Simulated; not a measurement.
Level of theory: DFT PBE, scalar-relativistic, plane waves, PAW. Cutoff 420 eV, Γ-centred 6×6×6 mesh (8-atom cell), Gaussian smearing of 0.02 eV, no spin polarisation.

Energies over the elements count from the elements' standard structures at the same level, with no fitted energy shifts. The references include black phosphorus.

**Question.** Give a relaxed trial structure of a cubic narrow-gap semiconductor made of As, Ga and P, with a gap near 0.5 eV, a formation energy near −0.37 eV/atom and a density near 4.83 g/cm³, in a cell of 8 atoms.

**Answer.** Ga4As3P, space group P-43m (No. 215). Around Ga lie 1 P at 2.42 Å and 3 As at 2.48 Å; around P lie 4 Ga at 2.42 Å; As has 4 Ga at 2.48 Å.

```
Ga P As
1.0
     5.68437    0.00000    0.00000
     0.00000    5.68437    0.00000
     0.00000    0.00000    5.68437
Ga P As
4 1 3
Direct
  0.75467 0.75467 0.24533
  0.75467 0.24533 0.75467
  0.24533 0.75467 0.75467
  0.24533 0.24533 0.24533
  0.00000 0.00000 0.00000
  0.00000 0.50000 0.50000
  0.50000 0.50000 0.00000
  0.50000 0.00000 0.50000
```

The volume per atom is 22.96 Å³, the density is 4.83 g/cm³ and the energy over the elements is −0.366 eV/atom. The gap on the 6×6×6 mesh of the 8-atom cell is 0.48 eV.

The cell was found from a structure generator's guess, not taken from experiment. Other answers may fit too; this one was computed.

Kohn–Sham gaps at this level usually fall short of measured ones. The reference forms of As and P are held partly by dispersion forces, which this level lacks. A later test with randomly moved atoms came back to the same energy, though modes that don't fit the test's cell weren't probed.

Time and hardware: of two of the runs behind this (PBE cell relaxation; inputs of 8 atoms), the shorter took 19 s of wall time and the longer 61 s, on one thread of Intel Xeon Platinum 8259CL (Skylake/Cascade Lake). Launch command: `dft run input.yaml --threads 1 --pin off --max-ram 2560MiB --backend cpu --events-out ev --progress --plain --runs-dir out`. The hosts were shared, so the times are rough. The program was a development build.
